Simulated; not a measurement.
Put La6N in P-3m1 (No. 164): La on 2d, 2d and 2c; N on 1a. The guess for La6N was proposed by analogy with related compounds.

Method: DFT PBE, scalar-relativistic, plane waves, PAW. Cutoff 420 eV, Γ-centred mesh, Gaussian smearing, no spin polarisation.

Formation energies are uncorrected and refer to the elements' standard structures at the same level (N₂ as a molecule).

Q: Predict the relaxed structure.

A:

Space group P-3m1 (No. 164). a = 3.713 Å, b = 3.713 Å, c = 18.910 Å, α = 90.00°, β = 90.00°, γ = 120.00°
```csv
atom,site,symmetry,x,y,z
La,2d,3m.,0.3333,0.6667,0.4179
La,2d,3m.,0.3333,0.6667,0.0748
La,2c,3m.,0.0000,0.0000,0.7383
N,1a,-3m.,0.0000,0.0000,0.0000
```

La on its first site has 12 La at 3.65–3.77 Å; La on its second site has 3 N at 2.57 Å, 9 La at 3.55–3.71 Å and 3 La at 4.13 Å; around La on its third site lie 9 La at 3.65–3.71 Å and 3 La at 4.13 Å; N has 6 La at 2.57 Å. Another local minimum with the same sites may exist.

Q: And its energy and gap?

A: The formation energy is −0.37 eV/atom and the gap on the 12×12×2 mesh of the 7-atom cell is 0 eV (a metal). A negative formation energy is needed for stability but isn't enough: competing phases decide.

The last run used Gaussian smearing of 0.10 eV. The cell is a metal run without spin; a magnetic state may lie lower. A later test with randomly moved atoms came back to the same energy, though modes that don't fit the test's cell weren't probed.

Timing: of two of the runs behind this (PBE cell relaxation; inputs of 7 atoms), the shorter took 69 s of wall time and the longer 6.7 min, on one thread of Intel Xeon at 2.5 GHz (Skylake/Cascade Lake). Launch command: `dft run input.yaml --threads 1 --pin off --max-ram 2560MiB --backend cpu --events-out ev --progress --plain --runs-dir out`. The hosts were shared with other jobs. The program was a development build.
